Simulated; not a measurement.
## Gradients around a point defect in ZnS with Ag replacing Zn

Defect: Ag replacing Zn, cell charge -1, 24 atoms; a supercell of ZnS (space group P6_3mc) built from a structure deposited in the COD, with the ions relaxed around the defect (PBE).

```cif
data_Zn11AgS12
_symmetry_space_group_name_H-M 'P31m'
_symmetry_Int_Tables_number 157
_cell_length_a 6.6211
_cell_length_b 6.6211
_cell_length_c 12.5200
_cell_angle_alpha 90.000
_cell_angle_beta 90.000
_cell_angle_gamma 120.000
loop_
_atom_site_label
_atom_site_type_symbol
_atom_site_symmetry_multiplicity
_atom_site_Wyckoff_symbol
_atom_site_fract_x
_atom_site_fract_y
_atom_site_fract_z
Zn1 Zn 3 c 0.6628 0.6628 0.0019
Zn4 Zn 3 c 0.6657 0.6657 0.4999
Ag Ag 1 a 0.0000 0.0000 0.2515
Zn8 Zn 2 b 0.3333 0.6667 0.2461
Zn10 Zn 3 c 0.0000 0.6694 0.7508
S13 S 3 c 0.6485 0.6485 0.1837
S16 S 3 c 0.6634 0.6634 0.6882
S19 S 1 a 0.0000 0.0000 0.4507
S20 S 2 b 0.3333 0.6667 0.4367
S22 S 3 c 0.0000 0.6702 0.9361
```

One atom of each set is listed.

All values are calculated (DFT, r2SCAN, plane waves and PAW, scalar-relativistic, 500 eV cutoff, Γ-centred 3×3×2 k-points, Fermi–Dirac smearing 0.01 eV, cell charge -1), not measured.

Conventions: |V_zz| ≥ |V_yy| ≥ |V_xx|, η = (V_xx − V_yy)/V_zz, C_Q = eQV_zz/h.

Moments used: Q(33S) = -69.40 mb; Q(67Zn) = 122.0 mb. A dash for C_Q marks nuclei without such a moment.

The last gradient column comes from a run on the pure host: its own cell of 8 atoms at the same lattice, r2SCAN, 10×10×3 k-points, ions relaxed with PBE. Small differences can come from the two k-meshes.

Q: What gradients do the nuclei at and around the defect feel?

A: The run is not spin-polarised.

| site | atoms alike | distance (Å) | to the next image (Å) | V_zz (10²¹ V/m²) | η | C_Q (MHz) | V_zz (η) in the pure host |
| --- | --- | --- | --- | --- | --- | --- | --- |
| Ag | 1 | 0.00 | 6.62 | 1.00 | 0.00 | – | Zn 0.007 (0.00) |
| S13 | 3 | 2.48 | 4.38 | -3.99 | 0.75 | 6.70 | 0.094 (0.00) |
| S19 | 1 | 2.49 | 7.08 | -4.61 | 0.00 | 7.73 | 0.20 (0.00) |
| Zn4 | 3 | 3.82 | 5.39 | -1.79 | 0.54 | -5.28 | 0.15 (0.00) |
| Zn8 | 2 | 3.82 | 3.82 | 2.98 | 0.00 | 8.79 | 0.007 (0.00) |
| Zn1 | 3 | 3.84 | 5.39 | -2.59 | 0.37 | -7.65 | 0.15 (0.00) |
| S20 | 2 | 4.47 | 4.47 | -0.53 | 0.00 | 0.888 | 0.20 (0.00) |
| S22 | 3 | 4.51 | 5.94 | -0.70 | 0.66 | 1.18 | 0.20 (0.00) |
| S16 | 3 | 5.90 | 7.01 | -1.03 | 0.39 | 1.73 | 0.094 (0.00) |
| Zn10 | 3 | 6.62 | 6.64 | -0.88 | 0.22 | -2.59 | 0.007 (0.00) |

Against the pure host, among the host's own atoms, the gradient tensor moves most on S19 at 2.49 Å, by 4.81 along its most changed direction (V_zz from 0.20 to -4.61); on Zn10, the farthest listed (6.62 Å), it moves by 0.88. On S13, Zn4 and S22 the largest value lies along another axis than in the host, so the two V_zz can't be compared directly. On S19, Zn1, S20 and S16 the defect's part outweighs the host's, and V_zz turns sign along the same axis.

The impurity has 4 S at 2.48–2.49 Å.

The defect repeats with the cell of 24 atoms, so it feels its images. Zn8, S20 and Zn10 lie about as near to a second image as to the first, so V_zz and η there (zeros too) aren't those beside a lone defect. The relaxation keeps the site symmetry 3m of the start, so the impurity can move only along its axis; a start off the site could end lower. A uniform background compensates the cell's charge. Without spin–orbit coupling (the program notes it for Ag) the gradients can shift by some per cent, and by up to a factor of two, as the program warns. With these PAW files V_zz is typically within 2 to 3 % of all-electron values, but misses above 10 % occur on Zn.

Hardware: 1 thread of Arm Neoverse V1 (aarch64; 8 cores open to the job, memory cap 3.0 GiB, no GPU), a shared host with a load of 0.6 a core. Wall time 2.6 min, CPU time 2.6 min, peak memory 1.7 GiB.
